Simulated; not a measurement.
A band-structure calculation of Ga2SbAs, ordered on the zincblende lattice (Pmn2_1) with 8 atoms a cell with a plane-wave code, at the level PBE. The cell was relaxed beforehand with r2SCAN.

```yaml
crystal:
  lattice:
    - [4.1800397681, 0.0, 0.0]
    - [0.0, 8.3556873616, 0.0]
    - [0.0, 0.0, 5.879192139]
  atoms:
    - { symbol: As, position: [0.0, 0.3840268729, -0.0007469299] }
    - { symbol: Ga, position: [0.5, 0.3871176955, 0.2334972347] }
    - { symbol: As, position: [0.5, 0.6159731271, 0.4992530701] }
    - { symbol: Ga, position: [0.0, 0.6128823045, 0.7334972347] }
    - { symbol: Sb, position: [0.0, 0.8688158829, 1.85247e-05] }
    - { symbol: Ga, position: [0.5, 0.8604149375, 0.2672311703] }
    - { symbol: Sb, position: [0.5, 0.1311841171, 0.5000185247] }
    - { symbol: Ga, position: [0.0, 0.1395850625, 0.7672311703] }
kpoints:
  mp_grid: { grid: [6, 4, 4] }
  band_path:
    path:
      - [[0.0, 0.0, 0.0], [0.5, 0.0, 0.0], [0.5, 0.5, 0.0], [0.0, 0.5, 0.0], [0.0, 0.0, 0.0], [0.0, 0.0, 0.5], [0.5, 0.0, 0.5], [0.5, 0.5, 0.5], [0.0, 0.5, 0.5], [0.0, 0.0, 0.5]]
      - [[0.5, 0.0, 0.0], [0.5, 0.0, 0.5]]
      - [[0.0, 0.5, 0.0], [0.0, 0.5, 0.5]]
      - [[0.5, 0.5, 0.0], [0.5, 0.5, 0.5]]
    npoints: 10
hamiltonian:
  xc: pbe
scf:
  occupations: { method: fermi_dirac, width: 0.02 }
  n_extra_bands: 6
output:
  forces: true
  stress: true
  eigenvalues: true
  write_density: true
  write_potential: true
  elf: true
  volumetric_format: npy
```

Some lines of the output have been replaced by numbered gaps.
```
Functional definition: PBE
Crystal: 8 atoms, lattice volume = 205.343 Å³
Basis set: ecut = 420 eV, 3969 PW (Γ)
Bands: 62, of which v1, the nominal top of the filled ones, is band 56 counted from 1 (55 counted from 0)
Symmetry: 4 space group operations
Space group: Pmn21 (ITA 31)
k-points: 36 of 96 (time reversal used)
SCF converged after 7 iterations
Free energy (F): -37815.164372 eV
Internal energy: -37815.163461 eV  (E = F + TS)
E sigma→0 (E₀):  -37815.163916 eV
Entropy (-TS):   -0.000911 eV (-0.114 meV/atom)
[1]
--- Forces (eV/Å), atoms counted from 1 ---
  atom   1  As      0.00000      0.00224      0.03089
  atom   2  Ga      0.00000    -0.01268    -0.02127
  atom   3  As      0.00000    -0.00224      0.03089
  atom   4  Ga      0.00000      0.01268    -0.02127
  atom   5  Sb      0.00000      0.01017    -0.05486
  atom   6  Ga      0.00000      0.01218      0.04524
  atom   7  Sb      0.00000    -0.01017    -0.05486
  atom   8  Ga      0.00000    -0.01218      0.04524
--- Stress (GPa, compression-positive) ---
        2.314848       0.000000       0.000000
        0.000000       2.389624       0.000000
        0.000000       0.000000       2.392517
  P = ⅓ Tr σ = 2.3657 GPa (23.657 kbar)
--- Band table (eV; the first three rows and the last of 36) ---
[2]
```

The rows of the band table are 0: (0, 0, 0) = Γ, 1: (0, 0, 1/4), 2: (0, 0, -1/2) = Z, 35: (-1/2, -1/2, -1/2) = R.

**Question.** Give the withheld lines. They hold the Fermi energy and the band table.

**Answer.**
```
[1]
Fermi energy:    8.043297 eV
[2]
  k-point 0: bands = […, 5.2882, 6.4963, 6.7837, 7.8322, 7.8543, 7.9680, 8.0364, 9.0057, 9.1186, 10.2732, …]
  k-point 1: bands = […, 5.6840, 5.8074, 6.4212, 6.8456, 7.2227, 7.4858, 8.9150, 9.4557, 9.4726, 9.9353, …]
  k-point 2: bands = […, 6.1413, 6.1413, 6.8314, 6.8314, 7.0040, 7.0040, 8.4732, 8.4732, 9.4962, 9.4962, …]
  k-point 35: bands = […, 4.8163, 4.8163, 5.8471, 5.8471, 6.1442, 6.1442, 10.4186, 10.4186, 10.5696, 10.5696, …]
```
The trailing digits, and the zero of the energies, depend on the potentials and thresholds.

With PBE the valence top at Y–Γ (0.90 of the way from Y) and the conduction bottom at Γ reach the same energy, so the least gap is zero; the least direct gap is 0.07 eV. The gap is the least over the mesh and the extra points. The mean pressure at these positions is +2.37 GPa, compression counted positive. The largest force is 0.06 eV/Å.

Run as `dft run input.yaml --threads 4 --pin off --max-ram 6451MiB --backend cpu --events-out ev --progress --plain --runs-dir out`. It took 39 s on 4 threads of Arm Neoverse V2 (shared host); peak host memory 1.3 GiB.

Values at 0 K without nuclear motion; spin polarisation is off, and the phase may be a hypothetical one.

Spin-orbit coupling is left out, which matters wherever the heavy atoms make up the band edges.

Gaps or overlaps of about a tenth of an eV are at the limit of these meshes: between the points read a gap can be smaller or closed.
